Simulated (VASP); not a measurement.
# AgI (Fm-3m) in VASP: further runs

One crystal, AgI, is run at these levels: r2SCAN, HSE06; tasks: single point.

All numbers are computed with VASP 6.6.1; they aren't measurements. Logs are shortened: lines on timing, memory, paths and dates and some standing lists are left out, and cuts for length are marked.

## Step 1: Starting point

It takes space group Fm-3m (No. 225, cubic). The conventional cell has a = 6.125 Å, b = 6.125 Å, c = 6.125 Å, α = 90.00°, β = 90.00°, γ = 90.00°. Around Ag (site symmetry m-3m) lie 6 I at 3.06 Å. I (site symmetry m-3m) has 6 Ag at 3.06 Å as nearest neighbours.

The cell was built by a generator and needn't be a form met in nature.

## Step 2: Single point, r2SCAN

Input file POSCAR:

```
AgI
1.0
    0.0000000000      3.0625534569      3.0625534569
    3.0625534569      0.0000000000      3.0625534569
    3.0625534569      3.0625534569      0.0000000000
Ag I
1 1
Direct
    0.0000000000      0.0000000000      0.0000000000
    0.5000000000      0.5000000000      0.5000000000
```

Input file INCAR.step1:

```
PREC     = Accurate       # precision mode
ENCUT    = 520            # plane-wave cutoff, eV
ISMEAR   = 0              # smearing method
SIGMA    = 0.01           # smearing width, eV
LREAL    = F              # projectors in reciprocal space
LASPH    = T              # aspherical terms in the spheres
NELM     = 100            # most SCF steps
NBANDS   = 16             # bands
GGA      = PE             # functional
ALGO     = Normal         # electronic algorithm
EDIFF    = 1E-4           # SCF threshold, eV
LWAVE    = T              # write WAVECAR
LCHARG   = F              # write CHGCAR
```

Input file INCAR.step2:

```
PREC     = Accurate       # precision mode
ENCUT    = 520            # plane-wave cutoff, eV
EDIFF    = 1E-6           # SCF threshold, eV
ISMEAR   = 0              # smearing method
SIGMA    = 0.01           # smearing width, eV
LREAL    = F              # projectors in reciprocal space
LASPH    = T              # aspherical terms in the spheres
NELM     = 100            # most SCF steps
ALGO     = Normal         # electronic algorithm
ISIF     = 2              # what is computed and relaxed
LWAVE    = F              # write WAVECAR
LCHARG   = F              # write CHGCAR
METAGGA  = R2SCAN         # meta-GGA
LMIXTAU  = T            
NBANDS   = 16             # bands
ISTART   = 1
```

Input file KPOINTS:

```
regular mesh
0
Gamma
  6 6 6
```

Potentials or basis: VASP PAW PBE potentials, release 64 (Ag, I).

Command:

```console
cat potpaw_PBE.64/Ag/POTCAR potpaw_PBE.64/I/POTCAR > POTCAR
cp INCAR.step1 INCAR
mpirun -np 1 vasp_std > vasp.out
cp INCAR.step2 INCAR
mpirun -np 1 vasp_std > vasp.out
```

OUTCAR:

```text
PREC = Accurate
   ENCUT = 520
   EDIFF = 1E-6
   ISMEAR = 0
   LREAL = F
   LASPH = T
   NELM = 100
   ISIF = 2
   METAGGA = R2SCAN
   ISTART = 1

 ion  position               nearest neighbor table
   1  0.000  0.000  0.000-   2 3.06   2 3.06   2 3.06   2 3.06   2 3.06   2 3.06
   2  0.500  0.500  0.500-   1 3.06   1 3.06   1 3.06   1 3.06   1 3.06   1 3.06

  LATTYP: Found a face centered cubic cell.
 ALAT       =     6.1251069138

  Lattice vectors:

 A1 = (   0.0000000000,   3.0625534569,   3.0625534569)
 A2 = (   3.0625534569,   0.0000000000,   3.0625534569)
 A3 = (   3.0625534569,   3.0625534569,   0.0000000000)

Analysis of symmetry for initial positions (statically):
=====================================================================
 Subroutine PRICEL returns:
 Original cell was already a primitive cell.

 Routine SETGRP: Setting up the symmetry group for a
 face centered cubic supercell.

 Subroutine GETGRP returns: Found 48 space group operations
 (whereof 48 operations were pure point group operations)
 out of a pool of 48 trial point group operations.

The static configuration has the point symmetry O_h .

Analysis of symmetry for dynamics (positions and initial velocities):
=====================================================================
 Subroutine PRICEL returns:
 Original cell was already a primitive cell.

 Routine SETGRP: Setting up the symmetry group for a
 face centered cubic supercell.

 Subroutine GETGRP returns: Found 48 space group operations
 (whereof 48 operations were pure point group operations)
 out of a pool of 48 trial point group operations.

The dynamic configuration has the point symmetry O_h .

 Subroutine INISYM returns: Found 48 space group operations
 (whereof 48 operations are pure point group operations),
 and found     1 'primitive' translations

----------------------------------------------------------------------------------------

                                     Primitive cell

  volume of cell :      57.4488

  direct lattice vectors                    reciprocal lattice vectors
     0.000000000  3.062553457  3.062553457    -0.163262456  0.163262456  0.163262456
     3.062553457  0.000000000  3.062553457     0.163262456 -0.163262456  0.163262456
     3.062553457  3.062553457  0.000000000     0.163262456  0.163262456 -0.163262456

  length of vectors
     4.331104634  4.331104634  4.331104634     0.282778869  0.282778869  0.282778869

  position of ions in fractional coordinates (direct lattice)
     0.000000000  0.000000000  0.000000000
     0.500000000  0.500000000  0.500000000

  ion indices of the primitive-cell ions
   primitive index   ion index
                 1           1
                 2           2

----------------------------------------------------------------------------------------

 KPOINTS: regular mesh

Automatic generation of k-mesh.
 Grid dimensions read from file:
 generate k-points for:    6    6    6

 Generating k-lattice:

  Cartesian coordinates                     Fractional coordinates (reciprocal lattice)
    -0.027210409  0.027210409  0.027210409     0.166666667  0.000000000  0.000000000
     0.027210409 -0.027210409  0.027210409     0.000000000  0.166666667  0.000000000
     0.027210409  0.027210409 -0.027210409     0.000000000  0.000000000  0.166666667

  Length of vectors
     0.047129812  0.047129812  0.047129812

  Shift w.r.t. Gamma in fractional coordinates (k-lattice)
     0.000000000  0.000000000  0.000000000

 Subroutine IBZKPT returns following result:
 ===========================================

 Found     16 irreducible k-points:

 Following reciprocal coordinates:
            Coordinates               Weight
  0.000000  0.000000  0.000000      1.000000
  0.166667  0.000000  0.000000      8.000000
  0.333333  0.000000  0.000000      8.000000
  0.500000  0.000000  0.000000      4.000000
  0.166667  0.166667  0.000000      6.000000
  0.333333  0.166667  0.000000     24.000000
[... 8 lines left out ...]
 -0.333333  0.333333  0.166667     24.000000
 -0.333333  0.500000  0.166667     12.000000
   k-points           NKPTS =     16   k-points in BZ     NKDIM =     16   number of bands    NBANDS=     16
   number of dos      NEDOS =    301   number of ions     NIONS =      2
   total plane-waves  NPLWV =  32768
   dimension x,y,z NGX =    32 NGY =   32 NGZ =   32
   dimension x,y,z NGXF=    64 NGYF=   64 NGZF=   64
   ions per type =               1   1
   NGX,Y,Z   is equivalent  to a cutoff of  12.28, 12.28, 12.28 a.u.
   NGXF,Y,Z  is equivalent  to a cutoff of  24.57, 24.57, 24.57 a.u.
 SYSTEM =  unknown system
   PREC   = accura    normal or accurate (medium, high low for compatibility)
   ISTART =      1    job   : 0-new  1-cont  2-samecut
   ICHARG =      0    charge: 1-file 2-atom 10-const
   ISPIN  =      1    spin polarized calculation?
   LNONCOLLINEAR =      F non collinear calculations
   LSORBIT =      F    spin-orbit coupling
   LASPH  =      T    aspherical Exc in radial PAW
   ENCUT  =  520.0 eV  38.22 Ry    6.18 a.u.   8.05  8.05  8.05*2*pi/ulx,y,z
   NELM   =    100;   NELMIN=  2; NELMDL=  0     # of ELM steps
   EDIFF  = 0.1E-05   stopping-criterion for ELM
   LREAL  =      F    real-space projection
   EDIFFG = 0.1E-04   stopping-criterion for IOM
   NSW    =      0    number of steps for IOM
   IBRION =     -1    ionic relax: 0-MD 1-quasi-New 2-CG
   NFREE  =      0    steps in history (QN), initial steepest desc. (CG)
   ISIF   =      2    stress and relaxation
   ISYM   =      2    0-nonsym 1-usesym 2-fastsym
   POTIM  = 0.5000    time-step for ionic-motion
   TEBEG  =    0.0;   TEEND  =   0.0 temperature during run
   PSTRESS=    0.0 pullay stress
   NELECT =      18.0000    total number of electrons
   NUPDOWN=      -1.0000    fix difference up-down
   EMIN   =  10.00;   EMAX   =-10.00  energy-range for DOS
   EFERMI =   0.00;   METHOD = LEGACY
   ISMEAR =     0;   SIGMA  =   0.01  broadening in eV -4-tet -1-fermi 0-gaus
   EFERMI_NEDOS =   21; number of points for ismear=-14 and -15
   IALGO  =     38    algorithm
   IMIX   =      4    mixing-type and parameters
     AMIX     =   0.40;   BMIX     =  1.00
     AMIX_MAG =   1.60;   BMIX_MAG =  1.00
  volume/ion in A,a.u.               =      28.72       193.84
  Fermi-wavevector in a.u.,A,eV,Ry     =   1.111916  2.101217 16.821662  1.236357
  Thomas-Fermi vector in A             =   2.248484
   LORBIT       =      0    0 simple, 1 ext, 2 COOP (PROOUT), +10 PAW based schemes
   METAGGA = R2SCAN    functional components
   LHFCALC =     F    Hartree Fock is set to
   AEXX    =    0.0000 exact exchange contribution
   IVDW    =     0    specifies the selected vdW correction
   LEPSILON=     F    determine dielectric tensor
   LRPA    =     F    only Hartree local field effects (RPA)
 non-spin polarized calculation
 Gauss-broadening in eV      SIGMA  =   0.01
  energy-cutoff  :      520.00
  volume of cell :       57.45
 maximum number of plane-waves:      1572
   NGX = 17   NGY = 17   NGZ = 17

 number of electron      18.0000005 magnetization

 Free energy of the ion-electron system (eV)
  ---------------------------------------------------
  ext. energy  EPLUGINS =         0.00000000
  ---------------------------------------------------
  free energy    TOTEN  =       -46.44263835 eV

  energy without entropy =      -46.44263835  energy(sigma->0) =      -46.44263835

 E-fermi :   4.5945     XC(G=0): -10.0082

 val. band max:        4.5417680508   @ k =   0.5000   0.0000   0.0000
 cond. band min:       5.6939226761   @ k =   0.5000   0.5000   0.0000
 fundamental gap:      1.1521546254
 Fermi energy:         4.5944865404

 k-point     1 :       0.0000    0.0000    0.0000
  band No.  band energies     occupation
      1      -8.7462      2.00000
      2       1.3319      2.00000
      3       1.3319      2.00000
      4       1.3774      2.00000
      5       1.3774      2.00000
      6       1.3774      2.00000
[... 8 lines left out ...]
     15      14.7399      0.00000
     16      14.7399      0.00000

 k-point     2 :       0.1667    0.0000    0.0000
  band No.  band energies     occupation
      1      -8.6106      2.00000
      2       1.0120      2.00000
      3       1.0120      2.00000
      4       1.1164      2.00000
      5       1.4234      2.00000
      6       1.4234      2.00000
[... 8 lines left out ...]
     15      14.0406      0.00000
     16      14.2012      0.00000

 k-point     3 :       0.3333    0.0000    0.0000
  band No.  band energies     occupation
      1      -8.3101      2.00000
      2       0.0388      2.00000
      3       0.5665      2.00000
      4       0.5665      2.00000
      5       1.5269      2.00000
      6       1.5269      2.00000
[... 8 lines left out ...]
     15      15.1916      0.00000
     16      15.1916      0.00000

 k-point     4 :       0.5000    0.0000    0.0000
  band No.  band energies     occupation
      1      -8.1411      2.00000
      2      -0.5238      2.00000
      3       0.3914      2.00000
      4       0.3914      2.00000
      5       1.5802      2.00000
      6       1.5802      2.00000
[... 8 lines left out ...]
     15      16.4725      0.00000
     16      16.4725      0.00000
[... 172 lines left out ...]
 k-point    14 :       0.5000    0.3333    0.1667
  band No.  band energies     occupation
      1      -8.1621      2.00000
      2       0.0495      2.00000
      3       0.5952      2.00000
      4       0.9499      2.00000
      5       1.5299      2.00000
      6       1.5913      2.00000
[... 8 lines left out ...]
     15      17.2402      0.00000
     16      17.9207      0.00000

 k-point    15 :      -0.3333    0.3333    0.1667
  band No.  band energies     occupation
      1      -8.0684      2.00000
      2       0.1407      2.00000
      3       0.5883      2.00000
      4       0.6145      2.00000
      5       1.5805      2.00000
      6       1.6065      2.00000
[... 8 lines left out ...]
     15      16.2433      0.00000
     16      17.9759      0.00000

 k-point    16 :      -0.3333    0.5000    0.1667
  band No.  band energies     occupation
      1      -8.0541      2.00000
      2       0.5903      2.00000
      3       0.5966      2.00000
      4       0.9269      2.00000
      5       1.6594      2.00000
      6       1.7602      2.00000
[... 8 lines left out ...]
     15      17.2390      0.00000
     16      18.0328      0.00000

------------------------ aborting loop because EDIFF is reached ----------------------------------------

  FORCE on cell =-STRESS in cart. coord.  units (eV):
  Direction    XX          YY          ZZ          XY          YZ          ZX
  --------------------------------------------------------------------------------------
  -------------------------------------------------------------------------------------
  Total       -0.0112565     -0.0112565     -0.0112565      0.0000000      0.0000000      0.0000000
  in kB       -0.3139295     -0.3139295     -0.3139295      0.0000000      0.0000000      0.0000000
  external PRESSURE =      -0.3139295 kB  Pullay stress =       0.0000000 kB

 VOLUME and BASIS-vectors are now :
 -----------------------------------------------------------------------------
  energy-cutoff  :      520.00
  volume of cell :       57.45
      direct lattice vectors                 reciprocal lattice vectors
     0.000000000  3.062553457  3.062553457    -0.163262456  0.163262456  0.163262456
     3.062553457  0.000000000  3.062553457     0.163262456 -0.163262456  0.163262456
     3.062553457  3.062553457  0.000000000     0.163262456  0.163262456 -0.163262456

 POSITION                                       TOTAL-FORCE (eV/Angst)
 -----------------------------------------------------------------------------------
      0.00000      0.00000      0.00000        -0.000000      0.000000      0.000000
      3.06255      3.06255      3.06255         0.000000     -0.000000     -0.000000
 -----------------------------------------------------------------------------------
    total drift:                                0.000000     -0.000000     -0.000000

  FREE ENERGIE OF THE ION-ELECTRON SYSTEM (eV)
  ---------------------------------------------------
  free  energy   TOTEN  =       -46.4426383535 eV

  energy  without entropy=      -46.4426383535  energy(sigma->0) =      -46.44263835
```

Run time: 36 s. Hardware: 1 thread of AMD EPYC 9R45 (Zen 5), shared host; peak memory 0.16 GiB.

What came out:

```yaml
Free_energy: -46.4426 eV
Pressure: 0.0 GPa
Band_gap_on_the_k_mesh: 1.15 eV, indirect (least direct gap 3.02 eV)
```

Levels at points of the mesh, in eV from the valence-band top:
| k point | band 6 | band 7 | band 8 | band 9 | band 10 | band 11 | band 12 | band 13 |
| --- | --- | --- | --- | --- | --- | --- | --- | --- |
| (0.00, 0.00, 0.00) | -3.16 | -1.39 | -1.39 | -1.39 | 1.63 | 8.59 | 8.59 | 8.59 |
| (0.50, 0.00, 0.00) | -2.96 | -2.61 | 0.00 | 0.00 | 3.87 | 5.87 | 5.87 | 6.56 |
| (0.50, 0.50, 0.00) | -2.88 | -2.68 | -2.48 | -2.48 | 1.15 | 5.92 | 10.03 | 10.73 |

Caveat: the PAW data sets were made with another functional, which shifts forces and pressure a little; spin-orbit coupling is left out, which moves the levels of the heavy elements. A k mesh can miss the band edges.

## Step 3: Single point, HSE06

POSCAR is that of step 2.

Input file INCAR.step1:

```
SYSTEM = AgI
PREC = Accurate ; ENCUT = 520
EDIFF = 1E-5 ; ISMEAR = 0
SIGMA = 0.01 ; LREAL = .False.
LASPH = .True. ; NELM = 100
ALGO = Normal ; ISIF = 2
LWAVE = .True. ; NBANDS = 16
GGA = PE
```

Input file INCAR.step2:

```
SYSTEM = AgI
PREC = Accurate ; ENCUT = 520
EDIFF = 1E-6 ; ISMEAR = 0
SIGMA = 0.01 ; LREAL = .False.
LASPH = .True. ; NELM = 100
ALGO = Normal ; ISIF = 2
LWAVE = .False. ; LCHARG = .True.
GGA = PE ; LHFCALC = .True.
HFSCREEN = 0.2079 ; PRECFOCK = Normal
LELF = .True. ; LVHAR = .True.
NBANDS = 16 ; ISTART = 1
```

Input file KPOINTS:

```
regular mesh
0
Gamma
  4 4 4
  0 0 0
```

Potentials or basis: VASP PAW PBE potentials, release 64 (Ag, I).

Command:

```console
cat potpaw_PBE.64/Ag/POTCAR potpaw_PBE.64/I/POTCAR > POTCAR
cp INCAR.step1 INCAR
mpirun -np 1 vasp_std > vasp.out
cp INCAR.step2 INCAR
mpirun -np 1 vasp_std > vasp.out
```

Run time: 7.8 min. Hardware: 1 thread of AMD EPYC 9R45 (Zen 5), shared host; peak memory 0.27 GiB.

It converged, with:

```
Free energy            : -5.5254 eV
Pressure               : 0.7 GPa
Band gap on the k mesh : 1.82 eV, indirect (least direct gap 3.41 eV)
```

Levels at points of the mesh, in eV from the valence-band top:
```tsv
k point	band 5	band 6	band 7	band 8	band 9	band 10	band 11	band 12	band 13	band 14
(0.00, 0.00, 0.00)	-3.85	-3.85	-1.24	-1.24	-1.24	2.17	9.28	9.28	9.28	10.42
(0.50, 0.00, 0.00)	-3.65	-3.65	-3.12	0.00	0.00	4.38	6.51	6.51	7.53	11.81
(0.50, 0.50, 0.00)	-3.57	-3.57	-3.38	-2.42	-2.42	1.82	6.55	10.69	11.45	11.45
```

Caveat: the k mesh is coarse (spacing up to 0.44 Å⁻¹), so the values aren't converged, least of all with exact exchange; the PAW data sets were made with another functional, which shifts forces and pressure a little; spin-orbit coupling is left out, which moves the levels of the heavy elements. A k mesh can miss the band edges.
